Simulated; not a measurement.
Level of theory: DFT PBE, scalar-relativistic, plane waves, PAW. Settings: cutoff 420 eV, Γ-centred meshes spaced at most about 0.3 Å⁻¹, and about 0.25 Å⁻¹ or finer for metals (2π included), Gaussian smearing. Cells run with spin keep no moment; the others have no spin polarisation.

Temperature and zero-point effects are left out.

Two relaxed structures of PdPtS3:

A.

```cif
data_structure
_symmetry_space_group_name_H-M 'Pm-3m'
_symmetry_Int_Tables_number 221
_cell_length_a 4.6984
_cell_length_b 4.6984
_cell_length_c 4.6984
_cell_angle_alpha 90.000
_cell_angle_beta 90.000
_cell_angle_gamma 90.000
_cell_volume 103.72
loop_
_atom_site_label
_atom_site_type_symbol
_atom_site_symmetry_multiplicity
_atom_site_Wyckoff_symbol
_atom_site_fract_x
_atom_site_fract_y
_atom_site_fract_z
_atom_site_occupancy
Pd1 Pd 1 a 0.00000 0.00000 0.00000 1
Pt1 Pt 1 b 0.50000 0.50000 0.50000 1
S1 S 3 c 0.50000 0.00000 0.50000 1
```

B.

```cif
data_structure
_symmetry_space_group_name_H-M 'Pm-3m'
_symmetry_Int_Tables_number 221
_cell_length_a 4.6289
_cell_length_b 4.6289
_cell_length_c 4.6289
_cell_angle_alpha 90.000
_cell_angle_beta 90.000
_cell_angle_gamma 90.000
_cell_volume 99.18
loop_
_atom_site_label
_atom_site_type_symbol
_atom_site_symmetry_multiplicity
_atom_site_Wyckoff_symbol
_atom_site_fract_x
_atom_site_fract_y
_atom_site_fract_z
_atom_site_occupancy
Pd1 Pd 1 b 0.50000 0.50000 0.50000 1
Pt1 Pt 1 a 0.00000 0.00000 0.00000 1
S1 S 3 c 0.50000 0.50000 0.00000 1
```

Problem. Which arrangement of the elements on these sites is preferred, and by what margin?

Solution. A is lower, by 194 meV/atom. The two share one framework of sites and differ in which element sits where. A has the cubic perovskite type, space group Pm-3m (No. 221), 20.7 Å³/atom and no gap on its mesh; B has the cubic perovskite type, space group Pm-3m (No. 221), 19.8 Å³/atom and no gap. Counting S atoms around Pd and Pt (those within 1.25 times the shortest such distance or 1.15 times the sum of covalent radii; the shortest distance is added where it is long for a bond), A has Pd 12 from 3.3 Å, Pt 6 and B has Pd 6, Pt 12 from 3.3 Å. The lower one is the more open, so pressure narrows the difference. Even the lower one lies +0.80 eV/atom against the reference forms of the elements (uncorrected), so neither is stable at this level. In A, Pd is surrounded by 12 S at 3.32 Å; around Pt lie 6 S at 2.35 Å; S has 2 Pt at 2.35 Å, 4 Pd at 3.32 Å and 8 S at 3.32 Å. In B, Pd is surrounded by 6 S at 2.31 Å; around Pt lie 12 S at 3.27 Å; S is surrounded by 2 Pd at 2.31 Å, 4 Pt at 3.27 Å and 8 S at 3.27 Å. Both come from invented guesses. The lowest form computed isn't among them: it has space group P-6m2 (No. 187), 23.5 Å³/atom and lies 0.69 eV/atom below the best shown.

Spin–orbit coupling, which can matter for Pt, is left out.
